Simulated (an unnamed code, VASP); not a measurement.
**One cell, several codes and potentials: AuIO**

System: AuIO (dumbbells prototype, strained and with displaced atoms), 3 atoms in the cell.

```
I Au O
1.0
    -3.23647    0.14237    3.31590
    -0.04557    3.39330    3.41270
    -3.41892    3.47895   -0.04008
I Au O
1 1 1
Cartesian
  -1.2373 4.2826 3.2432
  -4.0493 7.2471 6.0548
  -4.9907 8.2525 6.9750
```

All runs use PBE with spin–orbit coupling; k-mesh 2×2×2 shifted by (0.5, 0.5, 0.5) steps; Fermi–Dirac smearing of 0.15 eV. VASP pressures are printed at a fixed basis; the unnamed code's pressures include its basis correction.

| run | pressure (GPa) | Fy on O3 (eV/Å) |
| --- | --- | --- |
| unnamed code hand-made PAW, 930 eV | 14.74 | 6.666 |
| VASP, I/Au/O, 520 eV | 14.94 | 6.902 |
| unnamed-code norm-conserving, 1143 eV | 14.56 | 6.627 |
| VASP, I/Au/O, 680 eV | 14.91 | 6.899 |

What does the all-electron calculation give for these quantities?

Unnamed-code all-electron LAPW: pressure 14.71 GPa, Fy on O3 6.642 eV/Å. All forces:

```json
{"atom": "I1", "Fx (eV/Å)": "0.290", "Fy (eV/Å)": "-0.197", "Fz (eV/Å)": "-0.370"}
{"atom": "Au2", "Fx (eV/Å)": "5.940", "Fy (eV/Å)": "-6.445", "Fz (eV/Å)": "-5.593"}
{"atom": "O3", "Fx (eV/Å)": "-6.231", "Fy (eV/Å)": "6.642", "Fz (eV/Å)": "5.963"}
```

The k-mesh is coarse, so these values belong to this mesh and can lie far from the converged ones. The elements were drawn onto a prototype; most such cells aren't known phases.

Launch command: `vasp_ncl`.
